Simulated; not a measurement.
**Relaxing bismuth (hcp)**

These are results of DFT, LDA (PW92), plane waves (420 eV) with PAW, scalar-relativistic, not measurements. The PAW files were generated under PBE, with cores re-solved for the functional.

k-point mesh 10×10×6, Fermi-Dirac smearing 0.1 eV, no spin polarisation. Cell and atoms relax.

Starting structure:

```xyz
2
Lattice="3.5580 0.0000 0.0000 -1.7790 3.0813 0.0000 0.0000 0.0000 5.8102" Properties=species:S:1:pos:R:3 pbc="T T T"
Bi    0.0000    2.0542    1.4525
Bi    1.7790    1.0271    4.3576
```

The pressure at the start is -4.3 GPa. By how much does the volume change?

From 31.85 to 29.38 Å³ per atom, -7.8 %. The final cell has a = 3.459 Å, c = 5.670 Å (c/a = 1.639).

How much energy does the relaxation gain?

36.3 meV per atom.

Path of the relaxation (the plane waves are chosen anew near the end, which can shift the energy a little):

| step | E − E(final) (meV/atom) | V (Å³/atom) | P (GPa) | max force (eV/Å) |
| --- | --- | --- | --- | --- |
| 0 | 36.28 | 31.849 | -4.33 | 0.000 |
| 1 | 5.01 | 28.501 | 2.10 | 0.000 |
| 2 | -0.27 | 29.513 | -0.31 | 0.000 |
| 3 | -0.43 | 29.379 | -0.02 | 0.000 |
| 4 | 0.00 | 29.379 | -0.02 | 0.000 |

The run behind this (2 atoms in its input) took 6.4 s (wall time) on 2 threads of Arm Neoverse V2. The host was shared, so the time is rough. The program was a development build.
